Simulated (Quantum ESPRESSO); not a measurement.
# NaF (Villiaumite): zone-centre phonons, part 4 of 5

Which modes does NaF (Villiaumite) have at the zone centre?

Quantum ESPRESSO 7.5; DFT PBE, scalar-relativistic, plane waves, GBRV ultrasoft pseudopotentials.

So far. Step 6 (Zone-centre analysis): The rule moves no optical mode by more than 0.1 cm⁻¹. Step 8 (The LO-TO splitting (1 0 0)): The field moves one mode, from 226 to 390 cm⁻¹; the others stay.

## 10. Zone-centre response, volume × 0.94

It starts from a fresh copy of the ground state of step 9.

The input, ph.in:

```
phonons
&INPUTPH
  prefix = 'x'
  outdir = './tmp'
  fildyn = 's.dyn'
  tr2_ph = 1.0d-18
  epsil  = .true.
/
0.000000000000 0.000000000000 0.000000000000
```

Run with:

```sh
$ OMP_NUM_THREADS=1 mpirun -n 4 ph.x -nk 4 -in ph.in > ph.out
```

Log:

```text
[banners, grids, parts of the stress and lines that vanish by symmetry left out]
[banner, memory and clock lines left out]
Program PHONON v.7.5

     ./tmp/x.save/

     IMPORTANT: XC functional enforced from input :
     Exchange-correlation= PBE
                           (   1   4   3   4   0   0   0)
     Any further DFT definition will be discarded
     Please, verify this is what you really want

     G-vector sticks info

     Reading collected, re-writing distributed wavefunctions in ./tmp/

     Number and degeneracy of irreps per q-point
       N         xq(1)         xq(2)         xq(3)   N irreps
       1   0.000000000   0.000000000   0.000000000       2
        3   3

     Calculation of q =    0.0000000   0.0000000   0.0000000

     phonons

     bravais-lattice index     =            0
     lattice parameter (alat)  =       6.1732  a.u.
     unit-cell volume          =     166.3511 (a.u.)^3
     number of atoms/cell      =            2
     number of atomic types    =            2
     kinetic-energy cut-off    =      55.0000  Ry
     charge density cut-off    =     440.0000  Ry
     convergence threshold     =      1.0E-18
     beta                      =       0.7000
     number of iterations used =            4
     Exchange-correlation= PBE
                           (   1   4   3   4   0   0   0)

     celldm(1)=    6.17325  celldm(2)=    0.00000  celldm(3)=    0.00000
     celldm(4)=    0.00000  celldm(5)=    0.00000  celldm(6)=    0.00000

     crystal axes: (cart. coord. in units of alat)
               a(1) = ( -0.7071  0.0000  0.7071 )
               a(2) = (  0.0000  0.7071  0.7071 )
               a(3) = ( -0.7071  0.7071  0.0000 )

     reciprocal axes: (cart. coord. in units 2 pi/alat)
               b(1) = ( -0.7071 -0.7071  0.7071 )
               b(2) = (  0.7071  0.7071  0.7071 )
               b(3) = ( -0.7071  0.7071 -0.7071 )

     Atoms inside the unit cell:

     Cartesian axes

     site n.  atom      mass           positions (alat units)
        1  Na     22.9898   tau(    1) = (    0.00000    0.00000    0.00000  )
        2  F      18.9984   tau(    2) = (   -0.70711    0.70711    0.70711  )

     Computing dynamical matrix for
                    q = (   0.0000000   0.0000000   0.0000000 )

     49 Sym.Ops. (with q -> -q+G )

     G cutoff =  424.7370  (  25893 G-vectors)     FFT grid: ( 45, 45, 45)
     G cutoff =  212.3685  (   9257 G-vectors)  smooth grid: ( 30, 30, 30)
     number of k points=    29
                       cart. coord. in units 2pi/alat
        k(    1) = (   0.0000000   0.0000000   0.0000000), wk =   0.0039062
        k(    2) = (  -0.0883883   0.0883883  -0.0883883), wk =   0.0312500
        k(    3) = (  -0.1767767   0.1767767  -0.1767767), wk =   0.0312500
        [... further k-points left out ...]

     PseudoPot. # 1 for Na read from file:
     ./pseudo/Na.upf
     Pseudo is Ultrasoft, Zval =  9.0
     Using radial grid of  819 points,  5 beta functions with:
                l(1) =   0
                l(2) =   0
                l(3) =   1
                l(4) =   1
                l(5) =   2
     Q(r) pseudized with  8 coefficients,  rinner =    1.250   1.250   1.250
                                                       1.250   1.250

     PseudoPot. # 2 for F  read from file:
     ./pseudo/F.upf
     Pseudo is Ultrasoft, Zval =  7.0
     Using radial grid of  799 points,  4 beta functions with:
                l(1) =   0
                l(2) =   0
                l(3) =   1
                l(4) =   1
     Q(r) pseudized with  8 coefficients,  rinner =    0.950   0.950   0.950

     Mode symmetry, O_h (m-3m)  point group:

     Electric field:
     Dielectric constant
     Born effective charges as d Force / d E

     Atomic displacements:
     There are    2 irreducible representations

     Representation     1      3 modes -  To be done

     Representation     2      3 modes -  To be done

     Alpha used in Ewald sum =   2.8000

     Electric Fields Calculation

      iter #   1   av.it.:   5.5
      thresh= 1.000E-02 alpha_mix =  0.700 |ddv_scf|^2 =  1.563E-08

      iter #   2   av.it.:   9.7
      thresh= 1.250E-05 alpha_mix =  0.700 |ddv_scf|^2 =  1.494E-09

      iter #   3   av.it.:   9.1
      thresh= 3.865E-06 alpha_mix =  0.700 |ddv_scf|^2 =  1.271E-11

      iter #   4   av.it.:   9.4
      thresh= 3.565E-07 alpha_mix =  0.700 |ddv_scf|^2 =  8.041E-14

      iter #   5   av.it.:  10.4
      thresh= 2.836E-08 alpha_mix =  0.700 |ddv_scf|^2 =  4.185E-16

      iter #   6   av.it.:  10.3
      thresh= 2.046E-09 alpha_mix =  0.700 |ddv_scf|^2 =  2.319E-18

      iter #   7   av.it.:  10.1
      thresh= 1.523E-10 alpha_mix =  0.700 |ddv_scf|^2 =  6.636E-20

     End of electric fields calculation

          Dielectric constant in cartesian axis

          (       1.873228521      -0.000000000      -0.000000000 )
          (      -0.000000000       1.873228521       0.000000000 )
          (      -0.000000000       0.000000000       1.873228521 )

          Effective charges (d Force / dE) in cartesian axis without acoustic sum rule applied (asr)

           atom    1  Na    Mean Z*:        1.01245
      Ex  (        1.01245        0.00000        0.00000 )
      Ey  (        0.00000        1.01245       -0.00000 )
      Ez  (        0.00000       -0.00000        1.01245 )
           atom    2  F     Mean Z*:       -1.00768
      Ex  (       -1.00768       -0.00000        0.00000 )
      Ey  (       -0.00000       -1.00768        0.00000 )
      Ez  (        0.00000        0.00000       -1.00768 )

          Effective charges Sum: Mean:        0.00478
              0.00478        0.00000        0.00000
              0.00000        0.00478       -0.00000
              0.00000       -0.00000        0.00478

          Effective charges (d Force / dE) in cartesian axis with asr applied:
           atom    1  Na    Mean Z*:        1.01006
      E*x (        1.01006        0.00000       -0.00000 )
      E*y (        0.00000        1.01006       -0.00000 )
      E*z (       -0.00000       -0.00000        1.01006 )
           atom    2  F     Mean Z*:       -1.01006
      E*x (       -1.01006       -0.00000        0.00000 )
      E*y (       -0.00000       -1.01006        0.00000 )
      E*z (        0.00000        0.00000       -1.01006 )

     Representation #   1 modes #   1   2   3

     Self-consistent Calculation

      iter #   1   av.it.:   5.9
      thresh= 1.000E-02 alpha_mix =  0.700 |ddv_scf|^2 =  7.623E-07

      iter #   2   av.it.:  10.4
      thresh= 8.731E-05 alpha_mix =  0.700 |ddv_scf|^2 =  1.400E-09

      iter #   3   av.it.:  10.6
      thresh= 3.741E-06 alpha_mix =  0.700 |ddv_scf|^2 =  5.517E-11

      iter #   4   av.it.:   9.5
      thresh= 7.427E-07 alpha_mix =  0.700 |ddv_scf|^2 =  2.259E-13

      iter #   5   av.it.:  10.3
      thresh= 4.753E-08 alpha_mix =  0.700 |ddv_scf|^2 =  1.777E-15

      iter #   6   av.it.:  10.2
      thresh= 4.216E-09 alpha_mix =  0.700 |ddv_scf|^2 =  9.676E-18

      iter #   7   av.it.:   9.8
      thresh= 3.111E-10 alpha_mix =  0.700 |ddv_scf|^2 =  2.675E-19

     End of self-consistent calculation

     Convergence has been achieved

     Representation #   2 modes #   4   5   6

     Self-consistent Calculation

      iter #   1   av.it.:   6.6
      thresh= 1.000E-02 alpha_mix =  0.700 |ddv_scf|^2 =  1.337E-06

      iter #   2   av.it.:  10.7
      thresh= 1.156E-04 alpha_mix =  0.700 |ddv_scf|^2 =  2.495E-08

      iter #   3   av.it.:  11.0
      thresh= 1.579E-05 alpha_mix =  0.700 |ddv_scf|^2 =  1.544E-10

      iter #   4   av.it.:  10.7
      thresh= 1.242E-06 alpha_mix =  0.700 |ddv_scf|^2 =  4.761E-12

      iter #   5   av.it.:  10.0
      thresh= 2.182E-07 alpha_mix =  0.700 |ddv_scf|^2 =  3.603E-14

      iter #   6   av.it.:  11.1
      thresh= 1.898E-08 alpha_mix =  0.700 |ddv_scf|^2 =  1.275E-16

      iter #   7   av.it.:  10.5
      thresh= 1.129E-09 alpha_mix =  0.700 |ddv_scf|^2 =  9.406E-18

      iter #   8   av.it.:  10.3
      thresh= 3.067E-10 alpha_mix =  0.700 |ddv_scf|^2 =  5.344E-20

     End of self-consistent calculation

     Convergence has been achieved

     Number of q in the star =    1
     List of q in the star:
          1   0.000000000   0.000000000   0.000000000

          Dielectric constant in cartesian axis

          (       1.873228521      -0.000000000      -0.000000000 )
          (      -0.000000000       1.873228521       0.000000000 )
          (      -0.000000000       0.000000000       1.873228521 )

          Effective charges (d Force / dE) in cartesian axis without acoustic sum rule applied (asr)

           atom    1  Na    Mean Z*:        1.01245
      Ex  (        1.01245        0.00000        0.00000 )
      Ey  (        0.00000        1.01245       -0.00000 )
      Ez  (        0.00000       -0.00000        1.01245 )
           atom    2  F     Mean Z*:       -1.00768
      Ex  (       -1.00768       -0.00000        0.00000 )
      Ey  (       -0.00000       -1.00768        0.00000 )
      Ez  (        0.00000        0.00000       -1.00768 )

          Effective charges Sum: Mean:        0.00478
              0.00478        0.00000        0.00000
              0.00000        0.00478       -0.00000
              0.00000       -0.00000        0.00478

          Effective charges (d Force / dE) in cartesian axis with asr applied:
           atom    1  Na    Mean Z*:        1.01006
      E*x (        1.01006        0.00000       -0.00000 )
      E*y (        0.00000        1.01006       -0.00000 )
      E*z (       -0.00000       -0.00000        1.01006 )
           atom    2  F     Mean Z*:       -1.01006
      E*x (       -1.01006       -0.00000        0.00000 )
      E*y (       -0.00000       -1.01006        0.00000 )
      E*z (        0.00000        0.00000       -1.01006 )

     Diagonalizing the dynamical matrix

     q = (    0.000000000   0.000000000   0.000000000 )

 **************************************************************************
     freq (    1) =       0.094230 [THz] =       3.143166 [cm-1]
     freq (    2) =       0.094230 [THz] =       3.143166 [cm-1]
     freq (    3) =       0.094230 [THz] =       3.143166 [cm-1]
     freq (    4) =       7.854468 [THz] =     261.996848 [cm-1]
     freq (    5) =       7.854468 [THz] =     261.996848 [cm-1]
     freq (    6) =       7.854468 [THz] =     261.996848 [cm-1]
 **************************************************************************

     Mode symmetry, O_h (m-3m)  point group:

     freq (   1-   3) =          3.1  [cm-1]   --> T_1u G_15  G_4- I
     freq (   4-   6) =        262.0  [cm-1]   --> T_1u G_15  G_4- I
```

Elapsed: 26 s, on 4 MPI ranks of AMD EPYC 9R14 (Zen 4), shared host; 100 s of CPU time.

Numbers from this step:

* miss of the charge sum rule: 0.004770 e
* largest acoustic frequency at the zone centre before the sum rule: 3.14 cm⁻¹
* highest optical zone-centre mode (no LO-TO term): 262 cm⁻¹
* lowest optical zone-centre mode: 262 cm⁻¹
* mean high-frequency dielectric constant: 1.873
* largest Born charge in size (third of the trace): 1.012 e

Born charge (rows field, columns displacement), before the sum rule (e), principal values of the symmetric part by kind of site:

```csv
atom,atoms with these values,low,middle,high,mean
Na1,1,1.01,1.01,1.01,1.01
F2,1,-1.01,-1.01,-1.01,-1.01
```

In full for F2:

```
-1.01  0.00  0.00
 0.00 -1.01  0.00
 0.00  0.00 -1.01
```

High-frequency dielectric tensor:

```
1.87 0.00 0.00
0.00 1.87 0.00
0.00 0.00 1.87
```

The highest optical mode without the LO-TO term lies at 262.0 cm⁻¹.

## 11. Ground state, volume × 0.97

The input, scf.in:

```
&CONTROL
  calculation = 'scf'
  prefix      = 'x'
  outdir      = './tmp'
  pseudo_dir  = './pseudo'
  tprnfor     = .true.
  tstress     = .true.
/
&SYSTEM
  ibrav       = 0
  nat         = 2
  ntyp        = 2
  ecutwfc     = 55.0
  ecutrho     = 440.0
  occupations = 'fixed'
  nbnd        = 10
/
&ELECTRONS
  conv_thr         = 1.0d-12
  mixing_beta      = 0.7
  electron_maxstep = 100
/
ATOMIC_SPECIES
 Na     22.9898  Na.upf
 F      18.9984  F.upf
CELL_PARAMETERS angstrom
    -2.334251569    0.000000000    2.334251569
     0.000000000    2.334251569    2.334251569
    -2.334251569    2.334251569    0.000000000
ATOMIC_POSITIONS crystal
 Na     0.000000000   0.000000000   0.000000000
 F      0.500000000   0.500000000   0.500000000
K_POINTS automatic
 8 8 8 0 0 0
```

Run with:

```sh
$ OMP_NUM_THREADS=1 mpirun -n 4 pw.x -nk 4 -in scf.in > scf.out
```

Log:

```text
[banners, grids, parts of the stress and lines that vanish by symmetry left out]
[banner, memory and clock lines left out]
Program PWSCF v.7.5

[...]
kinetic-energy cutoff     =      55.0000  Ry
     charge density cutoff     =     440.0000  Ry
     scf convergence threshold =      1.0E-12
[...]
Exchange-correlation=  SLA  PW   PBX  PBC
                           (   1   4   3   4   0   0   0)
[...]
48 Sym. Ops., with inversion, found
[...]
number of k points=    29
[...]
End of self-consistent calculation
[...]
highest occupied, lowest unoccupied level (ev):     0.6376    6.8144
!    total energy              =    -144.20248118 Ry
[...]
convergence has been achieved in  11 iterations
[...]
atom    1 type  1   force =     0.00000000    0.00000000    0.00000000
     atom    2 type  2   force =     0.00000000    0.00000000    0.00000000
     Total force =     0.000000     Total SCF correction =     0.000000
[...]
total   stress  (Ry/bohr**3)                   (kbar)     P=       14.83
[...]
XML data file, charge density, pseudopotentials, collected wavefunctions
```

The job ended after 3.7 s (4 MPI ranks; 12 s of CPU time).

Read from the output:

```
volume per atom   : 12.72 Å³
pressure          : 1.483 GPa
gap on the k-mesh : 6.177 eV
```

## 12. Linear response at Γ, volume × 0.97

It starts from a fresh copy of the ground state of step 11.

ph.in is that of step 10.

Run with:

```sh
$ OMP_NUM_THREADS=1 mpirun -n 4 ph.x -nk 4 -in ph.in > ph.out
```

Log:

```text
[banners, grids, parts of the stress and lines that vanish by symmetry left out]
[banner, memory and clock lines left out]
Program PHONON v.7.5

[...]
Exchange-correlation= PBE
                           (   1   4   3   4   0   0   0)
[...]
kinetic-energy cut-off    =      55.0000  Ry
     charge density cut-off    =     440.0000  Ry
     convergence threshold     =      1.0E-18
[...]
Exchange-correlation= PBE
                           (   1   4   3   4   0   0   0)
[...]
q = (   0.0000000   0.0000000   0.0000000 )
     49 Sym.Ops. (with q -> -q+G )
     G cutoff =  433.7265  (  26717 G-vectors)     FFT grid: ( 45, 45, 45)
     G cutoff =  216.8633  (   9409 G-vectors)  smooth grid: ( 30, 30, 30)
     number of k points=    29
[...]
Mode symmetry, O_h (m-3m)  point group:
[...]
Dielectric constant
[...]
End of electric fields calculation
          Dielectric constant in cartesian axis
[...]
Ey  (        0.00000        1.01703       -0.00000 )
      Ez  (        0.00000       -0.00000        1.01703 )
           atom    2  F     Mean Z*:       -1.01229
      Ex  (       -1.01229        0.00000       -0.00000 )
      Ey  (        0.00000       -1.01229       -0.00000 )
      Ez  (       -0.00000       -0.00000       -1.01229 )
          Effective charges Sum: Mean:        0.00474
[...]
Effective charges (d Force / dE) in cartesian axis with asr applied:
           atom    1  Na    Mean Z*:        1.01466
[...]
atom    2  F     Mean Z*:       -1.01466
[...]
q = (    0.000000000   0.000000000   0.000000000 )
[...]
freq (    1) =       0.116949 [THz] =       3.900992 [cm-1]
     freq (    2) =       0.116949 [THz] =       3.900992 [cm-1]
     freq (    3) =       0.116949 [THz] =       3.900992 [cm-1]
     freq (    4) =       7.303354 [THz] =     243.613658 [cm-1]
     freq (    5) =       7.303354 [THz] =     243.613658 [cm-1]
     freq (    6) =       7.303354 [THz] =     243.613658 [cm-1]
[...]
Mode symmetry, O_h (m-3m)  point group:
     freq (   1-   3) =          3.9  [cm-1]   --> T_1u G_15  G_4- I
     freq (   4-   6) =        243.6  [cm-1]   --> T_1u G_15  G_4- I
```

It took 26 s on 4 MPI ranks; 1.7 min of CPU time.

Read from the output:

```
miss of the charge sum rule                                       : 0.004740 e
largest acoustic frequency at the zone centre before the sum rule : 3.9 cm⁻¹
highest optical zone-centre mode (no LO-TO term)                  : 243.6 cm⁻¹
lowest optical zone-centre mode                                   : 243.6 cm⁻¹
mean high-frequency dielectric constant                           : 1.866
largest Born charge in size (third of the trace)                  : 1.017 e
```

Born charge (rows field, columns displacement), before the sum rule (e), principal values of the symmetric part by kind of site:

```csv
atom,atoms with these values,low,middle,high,mean
Na1,1,1.02,1.02,1.02,1.02
F2,1,-1.01,-1.01,-1.01,-1.01
```

In full for F2:

```
-1.01  0.00  0.00
 0.00 -1.01  0.00
 0.00  0.00 -1.01
```

The highest optical mode without the LO-TO term lies at 243.6 cm⁻¹, -18.4 from the run before.

## 13. Ground state, volume × 1.03

scf.in: that of step 11 with these lines changed.

```diff
@@ -26,5 +26,5 @@
 CELL_PARAMETERS angstrom
-    -2.334251569    0.000000000    2.334251569
-     0.000000000    2.334251569    2.334251569
-    -2.334251569    2.334251569    0.000000000
+    -2.381420875    0.000000000    2.381420875
+     0.000000000    2.381420875    2.381420875
+    -2.381420875    2.381420875    0.000000000
 ATOMIC_POSITIONS crystal
```

Run with:

```sh
$ OMP_NUM_THREADS=1 mpirun -n 4 pw.x -nk 4 -in scf.in > scf.out
```

Log:

```text
[banners, grids, parts of the stress and lines that vanish by symmetry left out]
[banner, memory and clock lines left out]
Program PWSCF v.7.5

[...]
kinetic-energy cutoff     =      55.0000  Ry
     charge density cutoff     =     440.0000  Ry
     scf convergence threshold =      1.0E-12
[...]
Exchange-correlation=  SLA  PW   PBX  PBC
                           (   1   4   3   4   0   0   0)
[...]
48 Sym. Ops., with inversion, found
[...]
number of k points=    29
[...]
End of self-consistent calculation
[...]
highest occupied, lowest unoccupied level (ev):     0.2326    6.1074
!    total energy              =    -144.20253314 Ry
[...]
convergence has been achieved in  12 iterations
[...]
atom    1 type  1   force =     0.00000000    0.00000000   -0.00000000
     atom    2 type  2   force =     0.00000000    0.00000000   -0.00000000
     Total force =     0.000000     Total SCF correction =     0.000000
[...]
total   stress  (Ry/bohr**3)                   (kbar)     P=      -12.24
[...]
XML data file, charge density, pseudopotentials, collected wavefunctions
```

It took 4 s on 4 MPI ranks; 13 s of CPU time.

Read from the output:

| Property | Result |
| --- | --- |
| volume per atom | 13.51 Å³ |
| pressure | -1.224 GPa |
| gap on the k-mesh | 5.875 eV |

[end of part 4 of 5]

[Host names and launcher messages were left out of these logs when they were recorded.]

[Logs are printed without paths, hosts, clocks, repeated set-up lines and the standing remarks that a program may print on its own settings, such as how far it seeks lower states.]

[Hosts, paths, dates, database ids (printed as entryN), source tags and the programs' standing remarks are cut or masked in the printed files.]
